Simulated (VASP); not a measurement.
Here is a VASP 6.6.1 calculation.

File INCAR:

```
SYSTEM = Rh
  PREC = Accurate
  ENCUT = 520
  EDIFF = 1E-7
  ISMEAR = 1
  SIGMA = 0.1
  LREAL = .False.
  LASPH = .True.
  NELM = 120
  ALGO = Fast
  ISIF = 3
  LWAVE = .False.
  LCHARG = .False.
  GGA = CA
  IBRION = 2
  NSW = 90
  EDIFFG = -0.01
  LATTICE_CONSTRAINTS = .FALSE. .FALSE. .TRUE.
  KPAR = 4
```

Contents of KPOINTS:

```
Automatic mesh
0
Gamma
  20 20 4
  0 0 0
```

The input POSCAR:

```
Rh
1.0
    2.6563031600      0.0000000000      0.0000000000
   -1.3281515800      2.3004260400      0.0000000000
    0.0000000000      0.0000000000     23.8574830500
Rh
11
Direct
    0.0000000000      0.0000000000      0.0000000000
    0.3333330000      0.6666670000      0.0909091100
    0.6666670000      0.3333330000      0.1818182100
    0.0000000000      0.0000000000      0.2727273200
    0.3333330000      0.6666670000      0.3636364200
    0.6666670000      0.3333330000      0.4545455300
    0.0000000000      0.0000000000      0.5454546400
    0.3333330000      0.6666670000      0.6363637400
    0.6666670000      0.3333330000      0.7272728500
    0.0000000000      0.0000000000      0.8181819500
    0.3333330000      0.6666670000      0.9090910600
```

Potentials or basis: VASP PAW LDA potentials, release 64 (Rh_pv).

Launch:

```sh
$ cat potpaw_LDA.64/Rh_pv/POTCAR > POTCAR
$ mpirun -np 4 vasp_std > vasp.out
```

**Question.** Estimate the relaxed volume.

**Answer.** 13.26 Å³/atom.

**Question.** Predict the band gap on the k mesh.

**Answer.** None (metal or under the smearing width).

**Question.** Estimate the space group after relaxing (to 0.05 Å).

**Answer.** P-3m1 (No. 164).

**Question.** Estimate the relaxed cell.

**Answer.** a = 2.656 Å, b = 2.656 Å, c = 23.868 Å, α = 90.00°, β = 90.00°, γ = 120.00°.

Step by step:
```csv
step,energy change (eV),largest force (eV/Å),pressure (GPa),volume (Å³)
1,0.0000,0.1425,0.33,145.78
2,-0.0009,0.0319,0.00,145.93
3,-0.0009,0.0304,0.04,145.92
4,-0.0009,0.0310,0.03,145.92
5,-0.0011,0.0165,0.33,145.78
6,-0.0011,0.0166,0.26,145.82
7,-0.0012,0.0199,0.21,145.84
8,-0.0011,0.0079,0.19,145.85
```

Time and hardware: the LDA cell relaxation behind this (11 atoms in its input) took 43 min of wall time on 4 MPI ranks of Intel Xeon 6975P-C (Granite Rapids). The host was shared, so the time is rough.
